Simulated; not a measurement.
# B on Pt(110): change of the work function, part 2 of 4

How does B on the top site change the work function of Pt(110) as the layer fills?

Plane-wave DFT, PBE, built-in PAW (the session's first sound run).

So far, work function, upper face (eV): step 2 (the clean slab) 5.32.

### Step 3. The covered slab, k-mesh 4×6×1, coverage 0.25 ML

System of this step: BPt20 (B/Pt(110)). The cell holds 21 atoms: 20 Pt and 1 B. Its edges and angles: a = 7.840 Å, b = 5.544 Å, c = 25.766 Å, α = 90.0°, β = 90.0°, γ = 90.0°. Vacuum lies along c.

The clean slab as it ended is repeated in the plane and the adsorbate is set on one face; the cell's size fixes the coverage, and the k-mesh shrinks with it to keep the sampling density about even. Adsorbate and upper layers relax, since the dipole depends on the height.

Contents of input.yaml:

```yaml
crystal:
  lattice:
    - [7.84, 0.0, 0.0]
    - [0.0, 5.5437171646, 0.0]
    - [0.0, 0.0, 25.7656757069]
  atoms:
    - { symbol: Pt, position: [0.0, 0.0, 0.3493019202] }
    - { symbol: Pt, position: [0.25, 0.25, 0.4030916717] }
    - { symbol: Pt, position: [0.0, 0.0, 0.4583527613] }
    - { symbol: Pt, position: [0.25, 0.25, 0.5176414263] }
    - { symbol: Pt, position: [0.0, 0.0, 0.565313166] }
    - { symbol: Pt, position: [0.0, 0.5, 0.3493019202] }
    - { symbol: Pt, position: [0.25, 0.75, 0.4030916717] }
    - { symbol: Pt, position: [0.0, 0.5, 0.4583527613] }
    - { symbol: Pt, position: [0.25, 0.75, 0.5176414263] }
    - { symbol: Pt, position: [0.0, 0.5, 0.565313166] }
    - { symbol: Pt, position: [0.5, 0.0, 0.3493019202] }
    - { symbol: Pt, position: [0.75, 0.25, 0.4030916717] }
    - { symbol: Pt, position: [0.5, 0.0, 0.4583527613] }
    - { symbol: Pt, position: [0.75, 0.25, 0.5176414263] }
    - { symbol: Pt, position: [0.5, 0.0, 0.565313166] }
    - { symbol: Pt, position: [0.5, 0.5, 0.3493019202] }
    - { symbol: Pt, position: [0.75, 0.75, 0.4030916717] }
    - { symbol: Pt, position: [0.5, 0.5, 0.4583527613] }
    - { symbol: Pt, position: [0.75, 0.75, 0.5176414263] }
    - { symbol: Pt, position: [0.5, 0.5, 0.565313166] }
    - { symbol: B, position: [0.0, 0.0, 0.6506980798] }
kpoints:
  mp_grid: { grid: [4, 6, 1] }
hamiltonian:
  xc: pbe
scf:
  occupations: { method: fermi_dirac, width: 0.1 }
  convergence: { dr2_threshold: 1.0e-08 }
efield:
  axis: 3
  dipole_correction: true
  ramp_position: 0.97
  ramp_width: 0.06
relax:
  f_tol: 0.02
  max_steps: 60
  constraints: [{ sites: [0, 1, 5, 6, 10, 11, 15, 16] }]
output:
  bader: true
  dos: { projected: true, e_range: [-8, 4] }
  write_potential: true
  write_density: true
  volumetric_format: npy
  elf: true
```

The run is started by

```bash
dft run input.yaml --threads 4 --pin off --max-ram 12288MiB --backend cpu --events-out ev --progress --plain --runs-dir out
```

Numbers of over 12 decimals in the logs are rounded to 6 here.

The program printed:

```text
[...]
Crystal: 21 atoms, lattice volume = 1119.847 Å³
Basis set: ecut = 420 eV, 21871 PW (Γ), exchange–correlation on 108×80×360 points (8 copies of the dense FFT grid, shifted against one another)
Bands: 218, of which v1, the nominal top of the filled ones, is band 182 counted from 1 (181 counted from 0)
Symmetry: 4 space group operations
[...]
k-points: 12 of 24
[...]
SCF iter   1: F=—  HF=-250604.044133 eV  |F-HF|=—  |Δ(HF+E_count)|=         —  Δρ=6.54e-3  dr2=2.14e0  ethr=1.77e-3  p=-0.120 e·Å  D=-1.94e-2 V/Å  ΔV_dip=0.50 eV  dr2_dipole=2.47e-1  V_vac-E_F(+/−)=5.53/5.03 eV  ⟨swp⟩=7.8  Hψ=10851  notcnv=0  defer=105
[...]
SCF iter  13: F=-250603.958416 eV  HF=-250603.958416 eV  |F-HF|=9.75e-9  |Δ(HF+E_count)|=   6.49e-8  Δρ=4.72e-7  dr2=7.16e-9  ethr=2.75e-12  p=-0.018 e·Å  D=-2.83e-3 V/Å  ΔV_dip=0.07 eV  dr2_dipole=5.42e-10  V_vac-E_F(+/−)=5.38/5.30 eV  ⟨swp⟩=20.9  Hψ=20345  notcnv=0
SCF 1 converged in 13 iterations: F = -250603.958416 eV  dr2 = 7.16e-9
[...]
relax step   1: F+E_penalty+E_count = -250603.95841587 eV  Δ(F+E_penalty+E_count) = +0.000e0 eV  max|allowed force component| = 4.008e0 eV/Å  Δτ_max = 0.0000 Å  (13 SCF iters, accepted)
[...]
SCF iter  13: F=-250604.938278 eV  HF=-250604.938278 eV  |F-HF|=1.17e-8  |Δ(HF+E_count)|=   4.54e-8  Δρ=3.10e-7  dr2=2.30e-9  ethr=2.75e-12  p=-0.041 e·Å  D=-6.67e-3 V/Å  ΔV_dip=0.17 eV  dr2_dipole=1.13e-10  V_vac-E_F(+/−)=5.47/5.29 eV  ⟨swp⟩=15.6  Hψ=17595  notcnv=0
SCF 2 converged in 13 iterations: F = -250604.938278 eV  dr2 = 2.30e-9
relax step   2: F+E_penalty+E_count = -250604.93827782 eV  Δ(F+E_penalty+E_count) = -9.799e-1 eV  max|allowed force component| = 3.981e-1 eV/Å  Δτ_max = 0.1972 Å  (13 SCF iters, accepted)
SCF iter   1: F=—  HF=-250604.973230 eV  |F-HF|=—  |Δ(HF+E_count)|=         —  Δρ=4.47e-3  dr2=3.14e-1  ethr=1.77e-3  p=-0.041 e·Å  D=-6.67e-3 V/Å  ΔV_dip=0.17 eV  dr2_dipole=3.47e-2  V_vac-E_F(+/−)=5.45/5.27 eV  ⟨swp⟩=4.1  Hψ=5233  notcnv=0  defer=155
[...]
SCF iter  12: F=-250604.945555 eV  HF=-250604.945555 eV  |F-HF|=3.66e-8  |Δ(HF+E_count)|=   9.07e-8  Δρ=5.73e-7  dr2=6.49e-9  ethr=2.75e-12  p=-0.040 e·Å  D=-6.40e-3 V/Å  ΔV_dip=0.16 eV  dr2_dipole=2.01e-11  V_vac-E_F(+/−)=5.44/5.27 eV  ⟨swp⟩=13.6  Hψ=19256  notcnv=0
SCF 3 converged in 12 iterations: F = -250604.945555 eV  dr2 = 6.49e-9
relax step   3: F+E_penalty+E_count = -250604.94555549 eV  Δ(F+E_penalty+E_count) = -7.278e-3 eV  max|allowed force component| = 2.099e-1 eV/Å  Δτ_max = 0.0709 Å  (12 SCF iters, accepted)
[...]
relax step   4: F+E_penalty+E_count = -250604.95343680 eV  Δ(F+E_penalty+E_count) = -7.881e-3 eV  max|allowed force component| = 2.667e-2 eV/Å  Δτ_max = 0.0322 Å  (11 SCF iters, accepted)
SCF iter   1: F=—  HF=-250604.953678 eV  |F-HF|=—  |Δ(HF+E_count)|=         —  Δρ=2.99e-4  dr2=1.34e-3  ethr=1.75e-6  p=-0.040 e·Å  D=-6.54e-3 V/Å  ΔV_dip=0.17 eV  dr2_dipole=9.54e-5  V_vac-E_F(+/−)=5.45/5.28 eV  ⟨swp⟩=2.0  Hψ=5278  notcnv=0  defer=27
[...]
SCF iter   9: F=-250604.953564 eV  HF=-250604.953564 eV  |F-HF|=2.10e-8  |Δ(HF+E_count)|=   2.54e-8  Δρ=3.21e-7  dr2=2.79e-9  ethr=2.75e-12  p=-0.041 e·Å  D=-6.57e-3 V/Å  ΔV_dip=0.17 eV  dr2_dipole=4.21e-11  V_vac-E_F(+/−)=5.45/5.28 eV  ⟨swp⟩=11.1  Hψ=16531  notcnv=0
SCF 5 converged in 9 iterations: F = -250604.953564 eV  dr2 = 2.79e-9
relax step   5: F+E_penalty+E_count = -250604.95356388 eV  Δ(F+E_penalty+E_count) = -1.271e-4 eV  max|allowed force component| = 3.884e-3 eV/Å  Δτ_max = 0.0051 Å  (9 SCF iters, accepted)
NSCF: frozen V_eff on 12 k-points
[...]
WARN: The output density's exchange-correlation potential varies sharply where the density is thin. Do not read a vacuum level from v_tot or v_xc, or from such a field of the output density. On a cell that repeats whose density bears no net charge and no dipole along the vacuum's axis use v_es (v_loc + v_h of the components); under efield.dipole_correction with no amplitude use v_es + v_field, which holds any externa [...]
SCF converged after 9 iterations
Free energy (F): -250604.953564 eV
[...]
Internal energy: -250603.793420 eV  (E = F + TS)
E sigma→0 (E₀):  -250604.373492 eV
Entropy (-TS):   -1.160144 eV (-55.245 meV/atom)
Fermi energy:    2.440855 eV
Dipole field:    D = -0.006562 V/Å  (p = -0.040607 e·Å, saw-weighted, corrected)
Work function:   Φ+ = 5.4524 eV   Φ− = 5.2833 eV
[...]
--- Forces (eV/Å), atoms counted from 1 ---
  atom   1  Pt     0.00000000     0.00000000     0.52354700
  atom   2  Pt    -0.19586782    -0.06775976    -0.64663517
  atom   3  Pt     0.00000000     0.00000000    -0.00388365
  atom   4  Pt    -0.00210900     0.00115153    -0.00196321
  atom   5  Pt     0.00000000     0.00000000     0.00279449
  atom   6  Pt     0.00000000     0.00000000     0.67082316
  atom   7  Pt    -0.19586782     0.06775976    -0.64663517
  atom   8  Pt     0.00000000     0.00000000    -0.00042613
  atom   9  Pt    -0.00210900    -0.00115153    -0.00196321
  atom  10  Pt     0.00000000     0.00000000     0.00100105
  atom  11  Pt     0.00000000     0.00000000     0.71470017
  atom  12  Pt     0.19586782    -0.06775976    -0.64663517
  atom  13  Pt     0.00000000     0.00000000    -0.00149133
  atom  14  Pt     0.00210900     0.00115153    -0.00196321
  atom  15  Pt     0.00000000     0.00000000     0.00371046
  atom  16  Pt     0.00000000     0.00000000     0.68274168
  atom  17  Pt     0.19586782     0.06775976    -0.64663517
  atom  18  Pt     0.00000000     0.00000000     0.00009755
  atom  19  Pt     0.00210900    -0.00115153    -0.00196321
  atom  20  Pt     0.00000000     0.00000000     0.00296178
  atom  21  B      0.00000000     0.00000000    -0.00217868
  max |Σ_I F_I| component: 4.00e-6 eV/Å
--- Band table (eV; the first three rows and the last of 12) ---
  k-point 0: bands = [... 178 lower, 2.4943, 2.5657, 2.5711, 2.5984, 2.5989, 2.6394, 2.7333, 2.7496, ... 32 higher]
  k-point 1: bands = [... 178 lower, 2.2814, 2.3472, 2.4629, 2.5129, 2.5192, 2.5610, 2.6764, 2.8597, ... 32 higher]
  k-point 2: bands = [... 178 lower, 2.1535, 2.1882, 2.2162, 2.2643, 2.2894, 2.4174, 2.6532, 2.6813, ... 32 higher]
  k-point 11: bands = [... 178 lower, 2.2426, 2.2563, 2.3367, 2.3389, 2.3525, 2.4060, 2.4353, 2.5240, ... 32 higher]
--- Relaxed structure (5 steps of the walk, 5 accepted, 0 SCFs on fresh bases) ---
  F+E_penalty+E_count = -250604.95356388 eV   max|allowed force component| = 3.884e-3 eV/Å
  atoms:
    - { symbol: Pt, position: [0.0, 0.0, 0.349302] }
    - { symbol: Pt, position: [0.25, 0.250000, 0.403092] }
    - { symbol: Pt, position: [0.0, 0.0, 0.460170] }
    - { symbol: Pt, position: [0.246127, 0.248675, 0.517673] }
    - { symbol: Pt, position: [0.0, 0.0, 0.574255] }
    - { symbol: Pt, position: [0.0, 0.500000, 0.349302] }
    - { symbol: Pt, position: [0.25, 0.750000, 0.403092] }
    - { symbol: Pt, position: [0.0, 0.500000, 0.458902] }
    - { symbol: Pt, position: [0.246127, 0.751325, 0.517673] }
    - { symbol: Pt, position: [0.0, 0.500000, 0.566584] }
    - { symbol: Pt, position: [0.5, 0.0, 0.349302] }
    - { symbol: Pt, position: [0.75, 0.250000, 0.403092] }
    - { symbol: Pt, position: [0.5, 0.0, 0.458503] }
    - { symbol: Pt, position: [0.753873, 0.248675, 0.517673] }
    - { symbol: Pt, position: [0.5, 0.0, 0.564154] }
    - { symbol: Pt, position: [0.5, 0.500000, 0.349302] }
    - { symbol: Pt, position: [0.75, 0.750000, 0.403092] }
    - { symbol: Pt, position: [0.5, 0.500000, 0.457564] }
    - { symbol: Pt, position: [0.753873, 0.751325, 0.517673] }
    - { symbol: Pt, position: [0.5, 0.500000, 0.563509] }
    - { symbol: B, position: [0.0, 0.0, 0.644689] }
--- Bader charges: 21 sites ---
  site symbol  charge [e]  shift [e]
     0     Pt     -0.0443     0.0000
     1     Pt      0.0214     0.0000
     2     Pt     -0.0199     0.0000
     3     Pt     -0.0015     0.0001
     4     Pt     -0.6913     0.0014
     5     Pt     -0.0383     0.0000
     6     Pt      0.0215     0.0000
     7     Pt      0.0307     0.0000
     8     Pt     -0.0014     0.0001
     9     Pt     -0.0085     0.0001
    10     Pt     -0.0407     0.0000
    11     Pt      0.0214     0.0000
    12     Pt      0.0301     0.0000
    13     Pt     -0.0014     0.0001
    14     Pt     -0.0207     0.0001
    15     Pt     -0.0393     0.0000
    16     Pt      0.0214     0.0000
    17     Pt      0.0366     0.0000
    18     Pt     -0.0014     0.0001
    19     Pt     -0.0406     0.0002
    20      B      0.7664     0.0014
  estimated error of the sums over rays = 4.7e-4 e
```

The job ended after 11 min (4 threads of Arm Neoverse V1, shared host; peak memory 5.9 GiB).

Relaxation path:

| step | energy less that of the first step (eV) | largest force component (eV/Å) |
| --- | --- | --- |
| 1 | 0.0000 | 4.0080 |
| 2 | -0.9799 | 0.3981 |
| 3 | -0.9871 | 0.2099 |
| 4 | -0.9950 | 0.0267 |
| 5 | -0.9951 | 0.0039 |

The run keeps the 4 symmetry operations that it works with, so distortions that break them were not tested.

The atoms that moved most (Å):

| atom | dx | dy | dz | length |
| --- | --- | --- | --- | --- |
| Pt5 | 0.000 | 0.000 | 0.230 | 0.230 |
| B21 | 0.000 | 0.000 | -0.155 | 0.155 |
| Pt3 | 0.000 | 0.000 | 0.047 | 0.047 |
| Pt20 | 0.000 | 0.000 | -0.046 | 0.046 |
| Pt10 | 0.000 | 0.000 | 0.033 | 0.033 |
| Pt19 | 0.030 | 0.007 | 0.001 | 0.031 |
| Pt14 | 0.030 | -0.007 | 0.001 | 0.031 |
| Pt9 | -0.030 | 0.007 | 0.001 | 0.031 |

The relaxed structure:

```cif
data_structure
_symmetry_space_group_name_H-M 'P 1'
_symmetry_Int_Tables_number 1
_cell_length_a 7.8400
_cell_length_b 5.5437
_cell_length_c 25.7657
_cell_angle_alpha 90.000
_cell_angle_beta 90.000
_cell_angle_gamma 90.000
_cell_volume 1119.85
loop_
_atom_site_label
_atom_site_type_symbol
_atom_site_fract_x
_atom_site_fract_y
_atom_site_fract_z
_atom_site_occupancy
Pt1 Pt 0.00000 0.00000 0.34930 1
Pt2 Pt 0.25000 0.25000 0.40309 1
Pt3 Pt 0.00000 0.00000 0.46017 1
Pt4 Pt 0.24613 0.24868 0.51767 1
Pt5 Pt 0.00000 0.00000 0.57425 1
Pt6 Pt 0.00000 0.50000 0.34930 1
Pt7 Pt 0.25000 0.75000 0.40309 1
Pt8 Pt 0.00000 0.50000 0.45890 1
Pt9 Pt 0.24613 0.75132 0.51767 1
Pt10 Pt 0.00000 0.50000 0.56658 1
Pt11 Pt 0.50000 0.00000 0.34930 1
Pt12 Pt 0.75000 0.25000 0.40309 1
Pt13 Pt 0.50000 0.00000 0.45850 1
Pt14 Pt 0.75387 0.24868 0.51767 1
Pt15 Pt 0.50000 0.00000 0.56415 1
Pt16 Pt 0.50000 0.50000 0.34930 1
Pt17 Pt 0.75000 0.75000 0.40309 1
Pt18 Pt 0.50000 0.50000 0.45756 1
Pt19 Pt 0.75387 0.75132 0.51767 1
Pt20 Pt 0.50000 0.50000 0.56351 1
B21 B 0.00000 0.00000 0.64469 1
```

Numbers from this step:

* energy at zero smearing: -250604.3735 eV
* work function, upper face: 5.452 eV
* work function, lower face: 5.283 eV
* dipole along the normal: -0.04061 e·Å
* step between the vacuum levels: 0.1691 eV

Running mean over 1.386 Å of the planar mean; the ramp of the sawtooth is left out. Table of electron's electrostatic potential energy less the Fermi level by z:

```csv
z (Å),electron's electrostatic potential energy less the Fermi level (eV)
4,5.28
5,5.28
6,5.26
7,4.98
8,0.286
9,-10.2
10,-11.8
11,-11.5
12,-11.1
13,-11.2
14,-13.1
15,-7.25
16,2.53
17,3.92
18,5.25
19,5.44
20,5.45
21,5.45
22,5.45
```

The density of states has structure finer than the step of the table below, so its rows give means over 0.5 eV, whole bins alone (the curve runs from -8 to 1.98 eV). Peaks (eV: height): -4.30: 61.5, -4.18: 64.4, -4.12: 61.8, -3.79: 47.1, -2.98: 51.5, -2.89: 63.5, -0.57: 48.5.

The density of states by energy, zero at the Fermi level; means over each step:

```csv
energy (eV),density of states (states/eV a cell)
-7.5,3.87
-7.0,5.44
-6.5,9.50
-6.0,18.6
-5.5,25.7
-5.0,23.8
-4.5,27.8
-4.0,36.9
-3.5,30.6
-3.0,39.8
-2.5,29.2
-2.0,32.9
-1.5,32.6
-1.0,31.3
-0.5,38.1
0.0,36.9
0.5,11.3
1.0,6.91
1.5,6.44
```

Projected DOS per atom over height of the atomic layer and energy from the Fermi level. Layers: Pt4 Pt4 Pt4 Pt4 Pt4 B from below.

Values in states/eV, 22 rows by 6 columns, each cell a mean:
```
0.28 0.30 0.24 0.34 0.25 0.89
0.22 0.21 0.16 0.21 0.18 0.50
0.33 0.31 0.28 0.30 0.29 0.41
0.79 0.71 0.78 0.77 0.72 0.43
2.30 1.81 1.91 1.54 1.80 0.50
2.67 1.77 1.16 1.68 2.00 0.65
1.97 1.45 1.08 1.51 1.49 0.72
2.09 1.32 1.51 1.44 1.47 0.51
2.34 1.18 1.64 1.32 1.92 0.61
1.66 1.20 1.08 1.25 1.38 0.46
2.24 1.58 1.70 1.58 2.02 0.45
1.68 1.56 1.87 1.54 1.93 0.39
1.33 1.65 1.39 1.37 1.43 0.23
1.56 2.25 1.51 1.96 1.81 0.27
0.65 1.24 0.98 1.44 1.45 0.22
0.71 1.49 1.34 1.50 0.96 0.18
0.71 1.46 1.84 1.42 0.88 0.12
0.32 0.97 1.53 1.10 0.59 0.23
0.23 0.66 0.81 0.69 0.38 0.23
0.13 0.34 0.40 0.42 0.32 0.43
0.08 0.20 0.21 0.17 0.28 0.53
0.03 0.09 0.16 0.12 0.12 0.17
```
Columns: height of the atomic layer (Å) from 9 to 16.6 (not evenly spaced); rows upwards: energy from the Fermi level (eV) from -7.96 to 1.95.

ELF in the ca plane at fractional y = 0.000, with atoms of Pt and B within 0.2 Å of it. It is the smooth field of the valence electrons, not physical close to the nuclei.

Ten even steps from '0' (0.00) to '9' (0.99), each cell a mean:
```
23566642235665321256654633899998741000000000
22455432223554222235544667999998631000000000
12233222222332222223333577899987420000000000
01122222222222222222222345677764210000000000
00011222221111222221110112233321000000000000
00111222221111222221100000000000000000000000
01122222222222222222111000000000000000000000
12233222222332222233321100000000000000000000
12455432224553222355532100000000000000000000
23566632235665323566642100000000000000000000
23566642236665323566652110000000000000000000
23566532225664222466642100000000000000000000
12344322223443222344432100000000000000000000
11222222222222222222221000000000000000000000
00111222221111222221110000000000000000000000
00011222221111222221100000112110000000000000
00111222221111222222111234566543100000000000
11222222222222222222223467888876410000000000
12344322223443222234434677999987531000000000
23566532224665321256654755999998641000000000
24666642246666421366665621899998741000000000
```
Columns run along c (16.0 Å, from fractional 0.30 to 0.92 of the cell), rows up along a (7.8 Å). Atoms in or near the plane, at fractional coordinates: Pt at (0.35, 0.00), Pt at (0.46, 0.00), Pt at (0.57, 0.00), Pt at (0.35, 0.50), Pt at (0.46, 0.50), Pt at (0.56, 0.50), B at (0.64, 0.00).

Valence density in the ca plane at fractional y = 0.000, with atoms of Pt and B within 0.2 Å of it. It is the smooth field of the valence electrons, not physical close to the nuclei.

Values in units of 1e0 e/Å³, 11 rows by 16 columns, each cell a mean:
```
0.9 6.2 1.1 1.6 6.0 0.7 1.8 5.8 0.9 0.4 0.1 0.0 0.0 0.0 0.0 0.0
0.1 0.6 0.3 0.3 0.6 0.3 0.3 0.5 0.2 0.1 0.0 0.0 0.0 0.0 0.0 0.0
0.0 0.1 0.3 0.3 0.1 0.3 0.3 0.1 0.0 0.0 0.0 0.0 0.0 0.0 0.0 0.0
0.1 0.3 0.3 0.3 0.3 0.3 0.3 0.2 0.0 0.0 0.0 0.0 0.0 0.0 0.0 0.0
0.6 4.3 0.8 1.3 4.1 0.5 2.5 3.0 0.1 0.0 0.0 0.0 0.0 0.0 0.0 0.0
1.4 9.3 1.6 2.7 8.8 0.9 5.5 6.6 0.2 0.0 0.0 0.0 0.0 0.0 0.0 0.0
0.4 2.3 0.5 0.8 2.2 0.4 1.4 1.6 0.1 0.0 0.0 0.0 0.0 0.0 0.0 0.0
0.0 0.2 0.3 0.3 0.2 0.3 0.3 0.1 0.0 0.0 0.0 0.0 0.0 0.0 0.0 0.0
0.0 0.1 0.3 0.3 0.2 0.3 0.3 0.1 0.0 0.0 0.0 0.0 0.0 0.0 0.0 0.0
0.2 1.3 0.4 0.5 1.3 0.3 0.5 1.2 0.3 0.2 0.0 0.0 0.0 0.0 0.0 0.0
1.3 8.3 1.5 2.2 8.0 0.9 2.5 7.7 1.1 0.5 0.1 0.0 0.0 0.0 0.0 0.0
```
Columns run along c (16.0 Å, from fractional 0.30 to 0.92 of the cell), rows up along a (7.8 Å). Atoms in or near the plane, at fractional coordinates: Pt at (0.35, 0.00), Pt at (0.46, 0.00), Pt at (0.57, 0.00), Pt at (0.35, 0.50), Pt at (0.46, 0.50), Pt at (0.56, 0.50), B at (0.64, 0.00).

Electrostatic potential energy in the ca plane at fractional y = 0.000, with atoms of Pt and B within 0.2 Å of it. With pseudopotentials it is smooth inside the atoms' cores, unlike the true potential.

Ten even steps from '0' (-71 eV) to '9' (8 eV), each cell a mean:
```
97300169972002699720016632599999999999999999
98633589985335899863358877899999999999999999
99888899998888999988889999999999999999999999
99999999999999999999999999999999999999999999
99999999999999999999999999999999999999999999
99999999999999999999999999999999999999999999
99999999999999999999999999999999999999999999
99887899998788999987899999999999999999999999
98633589985336899742479999999999999999999999
97300169961002798400058999999999999999999999
97200068861001688300048999999999999999999999
98410379973014798510269999999999999999999999
99865789987567999865689999999999999999999999
99999999999999999999999999999999999999999999
99999999999999999999999999999999999999999999
99999999999999999999999999999999999999999999
99999999999999999999999999999999999999999999
99999999999999999999999999999999999999999999
99765789997557899976578988999999999999999999
98410379973013799741037754799999999999999999
97200068961001699610005511489999999999999999
```
Columns run along c (16.0 Å, from fractional 0.30 to 0.92 of the cell; values clipped at the 3rd and 97th percentile), rows up along a (7.8 Å). Atoms in or near the plane, at fractional coordinates: Pt at (0.35, 0.00), Pt at (0.46, 0.00), Pt at (0.57, 0.00), Pt at (0.35, 0.50), Pt at (0.46, 0.50), Pt at (0.56, 0.50), B at (0.64, 0.00).

The relaxation took 5 steps and lowered the energy by 1.00 eV; the largest force on the free atoms ends at 0.0039 eV/Å.

By hand: a sheet of dipoles makes a step −p/(ε₀A) in the electron's potential. With e/ε₀ = 180.95 V·Å, p = -0.04061 e·Å and A = 43.46 Å², that is −180.95 × (-0.04061) / 43.46 = +0.169 eV, and the two vacuum levels of the run differ by +0.169 eV.

The covered face has 5.45 eV, +0.13 eV against the clean one; the bare back face has moved by -0.01 eV, a measure of how thin the slab is.

[end of part 2 of 4]

[Logs are printed without paths, hosts, clocks, repeated set-up lines and the standing remarks that a program may print on its own settings, such as how far it seeks lower states.]

[Hosts, paths, dates, database ids (printed as entryN), source tags and the programs' standing remarks are cut or masked in the printed files.]

[Maps of the electrostatic potential energy from the program leave out the sawtooth potential of an applied field or a dipole correction, so their vacuum need not be flat; planar profiles and work functions include it.]
